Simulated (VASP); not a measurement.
# GaSb (Imm2) in VASP: a series of runs

One crystal, GaSb, is run at these levels: LDA; tasks: single point.

All numbers are computed with VASP 6.6.1; they aren't measurements. Logs are shortened: lines on timing, memory, paths and dates and some standing lists are left out, and cuts for length are marked.

### Step 1. The structure

The structure is orthorhombic, space group Imm2 (No. 44). The conventional cell has a = 4.269 Å, b = 4.282 Å, c = 6.037 Å, α = 90.00°, β = 90.00°, γ = 90.00°. Around Ga (site symmetry mm2) lie 4 Sb at 2.62 Å. Sb (site symmetry mm2) has 4 Ga at 2.62 Å as nearest neighbours.

The cell was built by a generator and isn't the measured one.

### Step 2. Single point, LDA

INCAR reads:

```
  PREC = Accurate
  ENCUT = 520
  EDIFF = 1E-6
  ISMEAR = 0
  SIGMA = 0.01
  LREAL = F
  LASPH = T
  NELM = 100
  ALGO = Fast
  ISIF = 2
  LWAVE = F
  LCHARG = F
  GGA = CA
  NBANDS = 26
```

KPOINTS reads:

```
Automatic mesh
0
Gamma
  8 6 8
```

POSCAR reads:

```
GaSb
1.0
    4.2690885202      0.0000000000      0.0000000000
    0.0000000000      6.0374028843      0.0000000000
    0.0000000000      0.0000000000      4.2820014251
Ga Sb
2 2
Direct
    0.0000000000      0.0002243418      0.0000000000
    0.5000000000      0.5002243418      0.5000000000
    0.0000000000      0.2497756582      0.5000000000
    0.5000000000      0.7497756582      0.0000000000
```

Potentials or basis: VASP PAW LDA potentials, release 64 (Ga_d, Sb).

Started as:

```bash
> cat potpaw_LDA.64/Ga_d/POTCAR potpaw_LDA.64/Sb/POTCAR > POTCAR
> mpirun -np 1 vasp_std > vasp.out
```

OUTCAR:

```text
PREC = Accurate
   ENCUT = 520
   EDIFF = 1E-6
   ISMEAR = 0
   LREAL = F
   LASPH = T
   NELM = 100
   ISIF = 2
   GGA = CA

 ion  position               nearest neighbor table
   1  0.000  0.000  0.000-   4 2.62   4 2.62   3 2.62   3 2.62
   2  0.500  0.500  0.500-   3 2.62   3 2.62   4 2.62   4 2.62
   3  0.000  0.250  0.500-   2 2.62   2 2.62   1 2.62   1 2.62
   4  0.500  0.750  0.000-   1 2.62   1 2.62   2 2.62   2 2.62

  LATTYP: Found a simple orthorhombic cell.
 ALAT       =     4.2690885202
 B/A-ratio  =     1.0030247452
 C/A-ratio  =     1.4142135624

  Lattice vectors:

 A1 = (  -4.2690885202,   0.0000000000,   0.0000000000)
 A2 = (   0.0000000000,   0.0000000000,   4.2820014251)
 A3 = (   0.0000000000,   6.0374028843,   0.0000000000)

Analysis of symmetry for initial positions (statically):
=====================================================================
 Subroutine PRICEL returns following result:

  LATTYP: Found a body centered orthorhombic cell.
 ALAT       =     4.2690885202
 B/A-ratio  =     1.0030247452
 C/A-ratio  =     1.4142135624

  Lattice vectors:

 A1 = (   2.1345442601,   3.0187014422,   2.1410007125)
 A2 = (  -2.1345442601,   3.0187014421,  -2.1410007125)
 A3 = (  -2.1345442601,  -3.0187014422,   2.1410007125)

   2 primitive cells build up your supercell.

 Routine SETGRP: Setting up the symmetry group for a
 simple orthorhombic supercell.

 Subroutine GETGRP returns: Found  4 space group operations
 (whereof  4 operations were pure point group operations)
 out of a pool of  8 trial point group operations.

The static configuration has the point symmetry C_2v.

Analysis of symmetry for dynamics (positions and initial velocities):
=====================================================================
 Subroutine PRICEL returns following result:

  LATTYP: Found a body centered orthorhombic cell.
 ALAT       =     4.2690885202
 B/A-ratio  =     1.0030247452
 C/A-ratio  =     1.4142135624

  Lattice vectors:

 A1 = (   2.1345442601,   3.0187014422,   2.1410007125)
 A2 = (  -2.1345442601,   3.0187014421,  -2.1410007125)
 A3 = (  -2.1345442601,  -3.0187014422,   2.1410007125)

   2 primitive cells build up your supercell.

 Routine SETGRP: Setting up the symmetry group for a
 simple orthorhombic supercell.

 Subroutine GETGRP returns: Found  4 space group operations
 (whereof  4 operations were pure point group operations)
 out of a pool of  8 trial point group operations.

The dynamic configuration has the point symmetry C_2v.

 Subroutine INISYM returns: Found  4 space group operations
 (whereof  4 operations are pure point group operations),
 and found     2 'primitive' translations

----------------------------------------------------------------------------------------

                                     Primitive cell

  volume of cell :      55.1826

  direct lattice vectors                    reciprocal lattice vectors
     2.134544260  3.018701442  2.141000713    -0.000000000  0.165634134  0.233535653
    -2.134544260  3.018701442 -2.141000713    -0.234242039  0.165634134  0.000000000
    -2.134544260 -3.018701442  2.141000713    -0.234242039  0.000000000  0.233535653

  length of vectors
     4.272320405  4.272320405  4.272320405     0.286310265  0.286886736  0.330769155

  position of ions in fractional coordinates (direct lattice)
     0.000224342  0.000224342  0.000000000
     0.749775658  0.249775658  0.500000000

  ion indices of the primitive-cell ions
   primitive index   ion index
                 1           1
                 2           3

----------------------------------------------------------------------------------------

 KPOINTS: Automatic mesh

Automatic generation of k-mesh.
 Grid dimensions read from file:
 generate k-points for:    8    6    8

 Generating k-lattice:

  Cartesian coordinates                     Fractional coordinates (reciprocal lattice)
     0.029280255  0.000000000  0.000000000     0.125000000  0.000000000  0.000000000
     0.000000000  0.027605689  0.000000000     0.000000000  0.166666667  0.000000000
     0.000000000  0.000000000  0.029191957     0.000000000  0.000000000  0.125000000

  Length of vectors
     0.029280255  0.027605689  0.029191957

  Shift w.r.t. Gamma in fractional coordinates (k-lattice)
     0.000000000  0.000000000  0.000000000

 Subroutine IBZKPT returns following result:
 ===========================================

 Found    100 irreducible k-points:

 Following reciprocal coordinates:
            Coordinates               Weight
  0.000000  0.000000  0.000000      1.000000
  0.125000  0.000000  0.000000      2.000000
  0.250000  0.000000  0.000000      2.000000
  0.375000  0.000000  0.000000      2.000000
  0.500000  0.000000  0.000000      1.000000
  0.000000  0.166667  0.000000      2.000000
[... 16 lines left out ...]
  0.250000  0.000000  0.125000      4.000000
  0.375000  0.000000  0.125000      4.000000
 [... further k-points ...]
   k-points           NKPTS =    100   k-points in BZ     NKDIM =    100   number of bands    NBANDS=     26
   number of dos      NEDOS =    301   number of ions     NIONS =      4
   total plane-waves  NPLWV =  49152
   dimension x,y,z NGX =    32 NGY =   48 NGZ =   32
   dimension x,y,z NGXF=    64 NGYF=   96 NGZF=   64
   ions per type =               2   2
   NGX,Y,Z   is equivalent  to a cutoff of  12.46, 13.22, 12.42 a.u.
   NGXF,Y,Z  is equivalent  to a cutoff of  24.92, 26.43, 24.85 a.u.
 SYSTEM =  unknown system
   PREC   = accura    normal or accurate (medium, high low for compatibility)
   ISTART =      0    job   : 0-new  1-cont  2-samecut
   ICHARG =      2    charge: 1-file 2-atom 10-const
   ISPIN  =      1    spin polarized calculation?
   LNONCOLLINEAR =      F non collinear calculations
   LSORBIT =      F    spin-orbit coupling
   LASPH  =      T    aspherical Exc in radial PAW
   ENCUT  =  520.0 eV  38.22 Ry    6.18 a.u.   7.94 11.23  7.96*2*pi/ulx,y,z
   NELM   =    100;   NELMIN=  2; NELMDL= -5     # of ELM steps
   EDIFF  = 0.1E-05   stopping-criterion for ELM
   LREAL  =      F    real-space projection
   EDIFFG = 0.1E-04   stopping-criterion for IOM
   NSW    =      0    number of steps for IOM
   IBRION =     -1    ionic relax: 0-MD 1-quasi-New 2-CG
   NFREE  =      0    steps in history (QN), initial steepest desc. (CG)
   ISIF   =      2    stress and relaxation
   ISYM   =      2    0-nonsym 1-usesym 2-fastsym
   POTIM  = 0.5000    time-step for ionic-motion
   TEBEG  =    0.0;   TEEND  =   0.0 temperature during run
   PSTRESS=    0.0 pullay stress
   NELECT =      36.0000    total number of electrons
   NUPDOWN=      -1.0000    fix difference up-down
   EMIN   =  10.00;   EMAX   =-10.00  energy-range for DOS
   EFERMI =   0.00;   METHOD = LEGACY
   ISMEAR =     0;   SIGMA  =   0.01  broadening in eV -4-tet -1-fermi 0-gaus
   EFERMI_NEDOS =   21; number of points for ismear=-14 and -15
   IALGO  =     68    algorithm
   IMIX   =      4    mixing-type and parameters
     AMIX     =   0.40;   BMIX     =  1.00
     AMIX_MAG =   1.60;   BMIX_MAG =  1.00
  volume/ion in A,a.u.               =      27.59       186.20
  Fermi-wavevector in a.u.,A,eV,Ry     =   1.126934  2.129596 17.279115  1.269979
  Thomas-Fermi vector in A             =   2.263617
   LORBIT       =      0    0 simple, 1 ext, 2 COOP (PROOUT), +10 PAW based schemes
   GGA     = CA    functional components
   LHFCALC =     F    Hartree Fock is set to
   AEXX    =    0.0000 exact exchange contribution
   IVDW    =     0    specifies the selected vdW correction
   LEPSILON=     F    determine dielectric tensor
   LRPA    =     F    only Hartree local field effects (RPA)
 non-spin polarized calculation
 RMM-DIIS sequential band-by-band and
 Gauss-broadening in eV      SIGMA  =   0.01
  energy-cutoff  :      520.00
  volume of cell :      110.37
 maximum number of plane-waves:      3048
 NGX is ok and might be reduce to    32
   NGX = 15   NGY = 23   NGZ = 15

 number of electron      36.0000017 magnetization

 Free energy of the ion-electron system (eV)
  ---------------------------------------------------
  ext. energy  EPLUGINS =         0.00000000
  ---------------------------------------------------
  free energy    TOTEN  =       -17.34268221 eV

  energy without entropy =      -17.34268221  energy(sigma->0) =      -17.34268221

 E-fermi :   5.1282     XC(G=0):  -9.5557

 val. band max:        5.0749360336   @ k =   0.0000   0.0000   0.0000
 cond. band min:       5.2046355318   @ k =   0.0000   0.0000   0.0000
 fundamental gap:      0.1296994981
 Fermi energy:         5.1282269871

 k-point     1 :       0.0000    0.0000    0.0000
  band No.  band energies     occupation
      1     -10.2064      2.00000
      2     -10.1558      2.00000
      3     -10.1557      2.00000
      4     -10.1553      2.00000
      5     -10.1279      2.00000
      6     -10.1278      2.00000
[... 18 lines left out ...]
     25      10.7094      0.00000
     26      13.7077      0.00000

 k-point     2 :       0.1250    0.0000    0.0000
  band No.  band energies     occupation
      1     -10.2045      2.00000
      2     -10.1593      2.00000
      3     -10.1547      2.00000
      4     -10.1533      2.00000
      5     -10.1301      2.00000
      6     -10.1288      2.00000
[... 18 lines left out ...]
     25      11.3435      0.00000
     26      12.7409      0.00000

 k-point     3 :       0.2500    0.0000    0.0000
  band No.  band energies     occupation
      1     -10.1999      2.00000
      2     -10.1682      2.00000
      3     -10.1515      2.00000
      4     -10.1488      2.00000
      5     -10.1345      2.00000
      6     -10.1316      2.00000
[... 572 lines left out ...]
 k-point    23 :       0.2500    0.0000    0.1250
  band No.  band energies     occupation
      1     -10.1994      2.00000
      2     -10.1734      2.00000
      3     -10.1478      2.00000
      4     -10.1467      2.00000
      5     -10.1358      2.00000
      6     -10.1307      2.00000
[... 18 lines left out ...]
     25      10.7141      0.00000
     26      10.8140      0.00000

 k-point    24 :       0.3750    0.0000    0.1250
  band No.  band energies     occupation
      1     -10.1955      2.00000
      2     -10.1830      2.00000
      3     -10.1436      2.00000
      4     -10.1419      2.00000
      5     -10.1385      2.00000
      6     -10.1337      2.00000
[... 18 lines left out ...]
     25      10.3508      0.00000
     26      11.4167      0.00000

 [... further k-points ...]
[... 5 lines left out ...]
  --------------------------------------------------------------------------------------
  -------------------------------------------------------------------------------------
  Total        0.2926496      0.2019093      0.1147335      0.0000000      0.0000000      0.0000000
  in kB        4.2484097      2.9311275      1.6655926      0.0000000      0.0000000      0.0000000
  external PRESSURE =       2.9483766 kB  Pullay stress =       0.0000000 kB

 VOLUME and BASIS-vectors are now :
 -----------------------------------------------------------------------------
  energy-cutoff  :      520.00
  volume of cell :      110.37
      direct lattice vectors                 reciprocal lattice vectors
     4.269088520  0.000000000  0.000000000     0.234242039  0.000000000  0.000000000
     0.000000000  6.037402884  0.000000000     0.000000000  0.165634134  0.000000000
     0.000000000  0.000000000  4.282001425     0.000000000  0.000000000  0.233535653

 POSITION                                       TOTAL-FORCE (eV/Angst)
 -----------------------------------------------------------------------------------
      0.00000      0.00135      0.00000        -0.000000      0.000166      0.000000
      2.13454      3.02006      2.14100         0.000000      0.000166      0.000000
      0.00000      1.50800      2.14100        -0.000000     -0.000166      0.000000
      2.13454      4.52670      0.00000        -0.000000     -0.000166      0.000000
 -----------------------------------------------------------------------------------
    total drift:                                0.000000     -0.000178     -0.000000

  FREE ENERGIE OF THE ION-ELECTRON SYSTEM (eV)
  ---------------------------------------------------
  free  energy   TOTEN  =       -17.3426822081 eV

  energy  without entropy=      -17.3426822081  energy(sigma->0) =      -17.34268221
```

Wall time 2.2 min (1 thread of Intel Xeon Platinum 8488C (Sapphire Rapids), shared host); peak memory 0.37 GiB.

Results:

| Property | Result |
| --- | --- |
| Free energy | -17.3427 eV |
| Pressure | 0.3 GPa |
| Band gap on the k mesh | 0.13 eV |

Stress tensor (GPa, compression positive):
```
0.42 0.00 0.00
0.00 0.29 0.00
0.00 0.00 0.17
```

Levels at points of the mesh, in eV from the valence-band top:
```tsv
k point	band 14	band 15	band 16	band 17	band 18	band 19	band 20	band 21	band 22	band 23
(0.00, 0.00, 0.00)	-2.74	-2.71	-0.03	0.00	0.00	0.13	0.77	1.08	2.72	2.73
(0.50, 0.00, 0.00)	-5.68	-3.38	-3.38	-1.32	-1.32	1.94	1.94	4.59	4.59	4.68
(0.00, 0.50, 0.00)	-4.14	-1.79	-1.79	-1.76	-1.76	1.13	1.13	2.68	2.68	5.54
(0.50, 0.50, 0.00)	-6.60	-1.24	-1.24	-1.22	-1.22	0.35	0.35	3.69	3.69	3.71
(0.00, 0.00, 0.50)	-5.68	-3.39	-3.39	-1.30	-1.30	1.98	1.98	4.61	4.61	4.70
(0.50, 0.00, 0.50)	-7.03	-2.71	-2.71	-2.71	-2.71	0.79	0.79	1.09	1.09	8.80
(0.00, 0.50, 0.50)	-6.60	-1.22	-1.22	-1.22	-1.22	0.38	0.38	3.71	3.71	3.71
(0.50, 0.50, 0.50)	-6.89	-3.55	-3.55	-3.32	-3.32	3.75	3.75	4.26	4.26	4.43
```

Caveat: spin-orbit coupling is left out, which moves the levels of the heavy elements.

### Step 3. Single point, LDA

INCAR reads:

```
PREC = Accurate ; ENCUT = 520
EDIFF = 1E-6 ; ISMEAR = 0
SIGMA = 0.01 ; LREAL = False
LASPH = True ; NELM = 100
ALGO = Fast ; ISIF = 2
LWAVE = False ; LCHARG = True
GGA = CA ; LELF = True
LVHAR = True ; NBANDS = 26
```

KPOINTS reads:

```
regular mesh
0
Gamma
  8 6 8
```

POSCAR reads:

```
GaSb
1.0
    4.2690885202      0.0000000000      0.0000000000
    0.0000000000      6.0374028843      0.0000000000
    0.0000000000      0.0000000000      4.2867917896
Ga Sb
2 2
Direct
    0.0000000000      0.0000000000      0.0000000000
    0.5000000000      0.5000000000      0.5000000000
    0.0000000000      0.2500000000      0.5000000000
    0.5000000000      0.7500000000      0.0000000000
```

Potentials or basis: VASP PAW LDA potentials, release 64 (Ga_d, Sb).

Started as:

```bash
> cat potpaw_LDA.64/Ga_d/POTCAR potpaw_LDA.64/Sb/POTCAR > POTCAR
> mpirun -np 1 vasp_std > vasp.out
```

Run time: 2.5 min. Hardware: 1 thread of Intel Xeon Platinum 8488C (Sapphire Rapids), shared host; peak memory 0.37 GiB.

It converged, with:

```yaml
Free_energy: -17.3427 eV
Pressure: 0.2 GPa
Largest_force: 0.032 eV/Å
Band_gap_on_the_k_mesh: 0.13 eV
```

Forces in eV/Å, atoms in the order of the input:
```
Ga   0.000  0.032  0.000
Ga   0.000  0.032  0.000
Sb   0.000 -0.032  0.000
Sb   0.000 -0.032  0.000
```

Stress tensor (GPa, compression positive):
```
 0.49  0.00  0.00
 0.00  0.25  0.00
 0.00  0.00 -0.03
```

Levels at points of the mesh, in eV from the valence-band top:
| k point | band 15 | band 16 | band 17 | band 18 | band 19 | band 20 | band 21 | band 22 |
| --- | --- | --- | --- | --- | --- | --- | --- | --- |
| (0.00, 0.00, 0.00) | -2.70 | -0.02 | 0.00 | 0.00 | 0.13 | 0.77 | 1.08 | 2.71 |
| (0.50, 0.00, 0.00) | -3.37 | -3.37 | -1.31 | -1.31 | 1.94 | 1.94 | 4.58 | 4.58 |
| (0.00, 0.50, 0.00) | -1.78 | -1.78 | -1.75 | -1.75 | 1.13 | 1.13 | 2.68 | 2.68 |
| (0.50, 0.50, 0.00) | -1.24 | -1.24 | -1.22 | -1.22 | 0.35 | 0.35 | 3.68 | 3.68 |
| (0.00, 0.00, 0.50) | -3.38 | -3.38 | -1.30 | -1.30 | 1.98 | 1.98 | 4.62 | 4.62 |
| (0.50, 0.00, 0.50) | -2.71 | -2.71 | -2.70 | -2.70 | 0.79 | 0.79 | 1.10 | 1.10 |
| (0.00, 0.50, 0.50) | -1.22 | -1.22 | -1.20 | -1.20 | 0.38 | 0.38 | 3.70 | 3.70 |
| (0.50, 0.50, 0.50) | -3.54 | -3.54 | -3.31 | -3.31 | 3.75 | 3.75 | 4.26 | 4.26 |

Caveat: spin-orbit coupling is left out, which moves the levels of the heavy elements. A k mesh can miss the band edges.

### Step 4. Single point, LDA

INCAR reads:

```
  ALGO = Normal
  EDIFF = 1E-6
  ENCUT = 520
  ISIF = 2
  ISMEAR = 0
  LASPH = T
  LCHARG = F
  LREAL = F
  LWAVE = F
  NBANDS = 26
  NELM = 100
  PREC = Accurate
  SIGMA = 0.1
```

KPOINTS reads:

```
k-points
0
Gamma
  4 4 4
```

POSCAR is that of step 3.

Started as:

```bash
> cat potpaw_LDA.64/Ga_d/POTCAR potpaw_LDA.64/Sb/POTCAR > POTCAR
> mpirun -np 1 vasp_std > vasp.out
```

Run time: 34 s. Hardware: 1 thread of Intel Xeon Platinum 8488C (Sapphire Rapids), shared host; peak memory 0.22 GiB.

The run converged. Its results:

- Free energy: -17.1957 eV
- Pressure: 0.4 GPa
- Largest force: 0.032 eV/Å
- Band gap on the k mesh: 0.12 eV

Forces in eV/Å, atoms in the order of the input:
```
Ga   0.000  0.032  0.000
Ga   0.000  0.032  0.000
Sb   0.000 -0.032  0.000
Sb   0.000 -0.032  0.000
```

Stress tensor (GPa, compression positive):
```
 0.96  0.00  0.00
 0.00 -0.28  0.00
 0.00  0.00  0.46
```

Levels at points of the mesh, in eV from the valence-band top:
```csv
k point,band 16,band 17,band 18,band 19,band 20,band 21
"(0.00, 0.00, 0.00)",-0.01,0.00,0.00,0.12,0.77,1.07
"(0.50, 0.00, 0.00)",-3.38,-1.31,-1.31,1.94,1.94,4.58
"(0.00, 0.50, 0.00)",-1.78,-1.75,-1.75,1.13,1.13,2.67
"(0.50, 0.50, 0.00)",-1.23,-1.22,-1.22,0.35,0.35,3.68
"(0.00, 0.00, 0.50)",-3.38,-1.29,-1.29,1.97,1.97,4.62
"(0.50, 0.00, 0.50)",-2.71,-2.70,-2.70,0.79,0.79,1.09
"(0.00, 0.50, 0.50)",-1.22,-1.20,-1.20,0.38,0.38,3.70
"(0.50, 0.50, 0.50)",-3.54,-3.32,-3.32,3.75,3.75,4.26
```

Caveat: spin-orbit coupling is left out, which moves the levels of the heavy elements. A k mesh can miss the band edges.

### Step 5. Summary

| cell | k mesh | smearing | gap on the mesh (eV) | pressure (GPa) | largest force (eV/Å) |
| --- | --- | --- | --- | --- | --- |
| Imm2, 27.59 Å³/atom | 8 × 6 × 8 | gaussian 0.01 eV | 0.13 | 0.3 | - |
| Imm2, 27.62 Å³/atom | 8 × 6 × 8 | gaussian 0.01 eV | 0.13 | 0.2 | 0.03 |
| Imm2, 27.62 Å³/atom | 4 × 4 × 4 | gaussian 0.1 eV | 0.12 | 0.4 | 0.03 |

Alike in all rows: task single point; level LDA; potentials or basis VASP PAW LDA potentials, release 64 (Ga_d, Sb); no spin polarisation; cutoff (eV) 520.

On the cell as given the gap runs from 0.12 eV (LDA) to 0.13 eV (LDA); the meshes differ, which moves gaps too.

Caveats: spin-orbit coupling is left out, which moves the levels of the heavy elements.

Total energies depend on the potentials used, so only differences within one code and one set of settings carry meaning.
